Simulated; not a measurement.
# GeS and its competing phases

Computed with DFT PBE, scalar-relativistic, plane waves, PAW. Settings: cutoff 420 eV, Γ-centred meshes spaced at most about 0.3 Å⁻¹ (2π included), Gaussian smearing. No spin polarisation.

Formation energies are uncorrected and refer to the elements' standard structures at the same level.

Temperature and zero-point effects are left out. No dispersion correction is applied, so the spacing and binding between layers, chains or molecules are poorly described (Pnma), and this can change margins and order among such cells. The reference form of S is held partly by dispersion forces, which this level lacks.

The competitors are the elements and 2 reference phases of this chemical system (from databases or known types: GeS, GeS2), relaxed at the same level; other known phases may be missing.

The candidate was reached from: random cell.

```yaml
crystal:
  lattice:
    - [0.00000, 2.71740, 2.71740]
    - [2.71740, 0.00000, 2.71740]
    - [2.71740, 2.71740, 0.00000]
  atoms:
    - { symbol: Ge, position: [0.00000, 0.00000, 0.00000] }
    - { symbol: S, position: [0.50000, 0.50000, 0.50000] }
```

Problem. Is it stable, and against what?

Solution. Not the lowest form: another structure of the same formula lies lower. Its formation energy is -0.214 eV/atom. The lowest competing phase at this composition is this:

```json
{"phase": "GeS", "space group": "Pnma (No. 62)", "source": "Materials Project", "share of atoms": "1.0000", "ΔE_f (eV/atom)": "-0.271"}
```

The candidate lies 57 meV/atom above this phase (56 meV/atom from unrounded values). The candidate matches no cell in the subsets of the Crystallography Open Database and the Materials Project at hand. Checks: imaginary modes at Γ (to 124i cm⁻¹). So it is a saddle point, neither stable nor metastable. It has the rock salt type.
